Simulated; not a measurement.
# Coordination and Ti-49 quadrupole coupling in Ti5Ge3 at a changed volume

Cell: a COD entry, relaxed with PBE at fixed cell and then changed (volume scaled by 1.06, ions relaxed).

```xyz
16
Lattice="7.6848 0.0000 0.0000 -3.8424 6.6552 0.0000 0.0000 0.0000 5.3254" Properties=species:S:1:pos:R:3 pbc="T T T"
Ti    0.0000    4.4368    0.0000
Ti    3.8424    2.2184    2.6627
Ti    3.8424    2.2184    0.0000
Ti    0.0000    4.4368    2.6627
Ti    1.9466    0.0000    1.3314
Ti    0.9733    1.6858    3.9941
Ti   -0.9733    1.6858    1.3314
Ti    5.7382    0.0000    3.9941
Ti    2.8691    4.9695    1.3314
Ti   -2.8691    4.9695    3.9941
Ge    4.7012    0.0000    1.3314
Ge    2.3506    4.0714    3.9941
Ge   -2.3506    4.0714    1.3314
Ge    2.9836    0.0000    3.9941
Ge    1.4918    2.5839    1.3314
Ge   -1.4918    2.5839    3.9941
```

Atoms are numbered from 1 in the order listed; like atoms form one site, named after its first atom.

Level of theory: DFT, PBE, plane waves and PAW, scalar-relativistic, 420 eV cutoff, Γ-centred 6×6×7 k-points, Fermi–Dirac smearing 0.05 eV.

Q(Ti-49) = 247.0 mb.

Q: Order the Ti environments from the weakest to the strongest quadrupole coupling.
A. Ti5: 5 Ge at 2.62–2.86 Å, 10 Ti at 3.21–3.37 Å
B. Ti1: 8 Ti at 2.66–3.21 Å, 6 Ge at 2.73 Å

A: B (11.5 MHz, η = 0.00), A (22.6 MHz, η = 0.08).

An axis of threefold or higher order runs through Ti1, so V_zz lies along it and η is zero.

The run finds no gap above 0.1 eV (a metal, or nearly one), so the gradients can move by 10 % or more with the k-mesh. At this changed cell the PBE pressure is -5 GPa.

Cost: the run behind this (16 atoms in its input) took 41 s (wall time) on 4 threads of Intel Xeon Platinum 8375C (Ice Lake), with a peak memory of 1.6 GiB. Launch command: `dft run input.yaml --threads 4 --pin off --max-ram 8192MiB --backend cpu --events-out ev --progress --plain --runs-dir out`. The host was shared, so the time is rough. The program was a development build.
